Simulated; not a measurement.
# Si (bcc type): how the settings move a single-point run

Question: which choices in the input matter for Si (bcc type)?

Computed with an electronic-structure code (reference: DFT, PBE, all-electron LAPW, scalar-relativistic, unless a step's input says otherwise).

1 further run of the same task is left out (for a known fault of the program).

## Step 1: Starting point

It takes space group Im-3m (No. 229, cubic). Conventional cell: a = 2.362 Å, b = 2.362 Å, c = 2.362 Å, α = 90.00°, β = 90.00°, γ = 90.00°. Si (site symmetry m-3m) has 8 Si at 2.05 Å as nearest neighbours.

Structure file:

```cif
data_structure
_symmetry_space_group_name_H-M 'P 1'
_symmetry_Int_Tables_number 1
_cell_length_a 2.0456
_cell_length_b 2.0456
_cell_length_c 2.0456
_cell_angle_alpha 109.471
_cell_angle_beta 109.471
_cell_angle_gamma 109.471
_cell_volume 6.59
loop_
_atom_site_label
_atom_site_type_symbol
_atom_site_fract_x
_atom_site_fract_y
_atom_site_fract_z
_atom_site_occupancy
Si1 Si 0.00000 0.00000 0.00000 1
```

## Step 2: The reference run

input.yaml

```yaml
crystal:
  lattice:
    - [-1.1810192421, 1.1810192421, 1.1810192421]
    - [1.1810192421, -1.1810192421, 1.1810192421]
    - [1.1810192421, 1.1810192421, -1.1810192421]
  atoms:
    - { symbol: Si, position: [0.0, 0.0, 0.0] }
kpoints:
  mp_grid: { grid: [17, 17, 17] }
scf:
  occupations: { method: fermi_dirac, width: 0.05 }
hamiltonian:
  xc: pbe
  pseudopotentials: { kind: all_electron, lapw: { basis_error: 0.001 } }
output:
  forces: true
  stress: true
  eigenvalues: true
  populations: true
```

Command:

```
$ dft run input.yaml --threads 1 --pin off --max-ram 2048MiB --backend cpu --events-out ev --progress --plain --runs-dir out
```

## Step 3: Changing settings: mp_grid.shift [0.5, 0.5, 0.5], xc r2scan

Changes to input.yaml since step 2:

```diff
@@ -8,3 +8,3 @@
 kpoints:
-  mp_grid: { grid: [17, 17, 17] }
+  mp_grid: { grid: [17, 17, 17], shift: [0.5, 0.5, 0.5] }
 scf:
@@ -12,3 +12,3 @@
 hamiltonian:
-  xc: pbe
+  xc: r2scan
   pseudopotentials: { kind: all_electron, lapw: { basis_error: 0.001 } }
```

**Question.** What will these runs give? Wanted: for each run, ending; energy change; pressure; gap; force.

The runs gave:

```
                                        run     ending   energy change  pressure (GPa)  gap (eV)  force (eV/Å)  cycles   time
                                  reference  converged               -           390.1      0.00          0.00       5    4 s
1: mp_grid.shift [0.5, 0.5, 0.5], xc r2scan  converged  not comparable           382.5      0.00          0.00       5  4.8 s
```

Residual by cycle in the longest SCF loop of each run; runs are numbered as in the table. The quantity is the density residual dr2, in eV.

```
cycle  reference    run 1
    1     0.0206   0.0241
    2     0.0037  0.00556
    3     1.3e-5   5.3e-6
    4     1.6e-6   2.4e-7
    5    1.2e-10  5.6e-10
```

A change of functional puts the total energy on another scale; the pressure goes from 390.1 to 382.5 GPa. The k-point mesh changed too. The structure is not at rest: the sound run finds 390 GPa, so these are no properties of the relaxed crystal. 

Of two timed runs behind this, the shorter took 4 s of wall time and the longer 4.8 s, on one thread of Intel Xeon 6975P-C (Granite Rapids). The hosts were shared with other jobs. The program was a development build.
